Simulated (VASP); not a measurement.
Set up this calculation in VASP 6.6.1, as the native input.

| Property | Result |
| --- | --- |
| Task | electron localisation function |
| Functional | PBE |
| Potentials or basis | VASP PAW PBE potentials, release 64 (K_sv, I) |
| Cutoff | 520 eV |
| k mesh | 1 × 1 × 1 |
| Occupations | gaussian, width 0.01 eV |
| Spin | no spin polarisation |
| Further INCAR settings | ALGO = Normal; EDIFF = 1e-07 |

The structure of KI (Potassium Iodide) lies in POSCAR:

```
KI
1.0
    9.0000000000      0.0000000000      0.0000000000
    0.0000000000      9.0000000000      0.0000000000
    0.0000000000      0.0000000000     13.0000000000
K I
1 1
Direct
    0.5014444400      0.5023333300      0.3853906200
    0.5014444400      0.5023333300      0.6198401500
```

One way to write it, as run:

INCAR

```
SYSTEM = KI
ALGO = Normal
EDIFF = 1E-7
ENCUT = 520
GGA = PE
ISIF = 2
ISMEAR = 0
LASPH = .TRUE.
LCHARG = .TRUE.
LELF = .TRUE.
LREAL = .FALSE.
LWAVE = .FALSE.
NELM = 60
PREC = Accurate
SIGMA = 0.01
```

KPOINTS

```
k-points
0
G
  1 1 1
  0 0 0
```

Potentials or basis: VASP PAW PBE potentials, release 64 (K_sv, I).

Launch:

```bash
$ cat potpaw_PBE.64/K_sv/POTCAR potpaw_PBE.64/I/POTCAR > POTCAR
$ mpirun -np 1 vasp_gam > vasp.out
```

Results of the run:

* Largest force: 0.024 eV/Å
* Gap between the frontier levels: 2.44 eV

Caveat: spin-orbit coupling is left out, which moves the levels of the heavy elements.

Run time: 83 s on 1 thread of Intel(R) Xeon(R) Platinum 8488C (Sapphire Rapids), with other jobs on the host, peak memory 0.87 GiB.
